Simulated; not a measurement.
The calculation used DFT PBE, scalar-relativistic, plane waves, PAW. All cells share a 420 eV cutoff and Γ-centred k meshes spaced about 0.3 Å⁻¹ or finer (0.25 for metals, 2π included). No spin polarisation in the final relaxations.

Temperature and zero-point effects are left out. All come from trial cells, and lower structures may exist.

Task: Order these relaxed structures of PC by energy, lowest first, with the energy over the lowest of them.
1.

Space group P-3m1 (No. 164). a = 2.904 Å, b = 2.904 Å, c = 8.193 Å, α = 90.00°, β = 90.00°, γ = 120.00°
```csv
atom,site,symmetry,x,y,z
P,2d,3m.,0.6667,0.3333,0.8009
C,2c,3m.,0.0000,0.0000,0.0930
```

2.

Space group P6_3/mmc (No. 194). a = 2.896 Å, b = 2.896 Å, c = 16.083 Å, α = 90.00°, β = 90.00°, γ = 120.00°
```json
{"atom": "P", "site": "4f", "symmetry": "3m.", "x": "0.3333", "y": "0.6667", "z": "0.8525"}
{"atom": "C", "site": "4f", "symmetry": "3m.", "x": "0.6667", "y": "0.3333", "z": "0.7983"}
```

3.

Space group P2/m (No. 10). a = 4.732 Å, b = 2.921 Å, c = 5.257 Å, α = 90.00°, β = 108.76°, γ = 90.00°
```csv
atom,site,symmetry,x,y,z
P,2n,m,0.2692,0.5000,0.8307
C,2m,m,0.1104,0.0000,0.9428
```

Result: 1 (0 meV/atom), 2 (17 meV/atom), 3 (53 meV/atom). Forms: 1 P-3m1; 2 P6_3/mmc; 3 P2/m. Counting C atoms around P (those within 1.25 times the shortest such distance or 1.15 times the sum of covalent radii, 1.27 where that leaves under three): cell 1 has P 3; cell 2 has P 3; cell 3 has P 2. Cell 1 holds C–C pairs (shortest 1.52 Å); cell 2 holds C–C pairs (shortest 1.55 Å); cell 3 holds P–P pairs (shortest 2.33 Å) and C–C pairs (shortest 1.36 Å). Even the lowest lies +0.36 eV/atom against the elements.

Weakly bound directions are ill-defined at this level, which has no dispersion term (P-3m1, P6_3/mmc, P2/m), and this can change margins and order among such cells. With atoms moved at random, P-3m1 and P6_3/mmc came back. Without a clear test, and held by symmetry: P2/m. Some candidate types were left out of the draw beforehand, so a known form may be missing.

Timing: 6 of the runs behind this (PBE cell relaxation; inputs of 4 to 8 atoms) took 3.5 to 74 s of wall time each (median 12 s), on one thread of Intel Xeon 6975P-C (Granite Rapids). Launch command: `dft run input.yaml --threads 1 --pin off --max-ram 2560MiB --backend cpu --events-out ev --progress --plain --runs-dir out`. The hosts were shared, and the program was a development build.
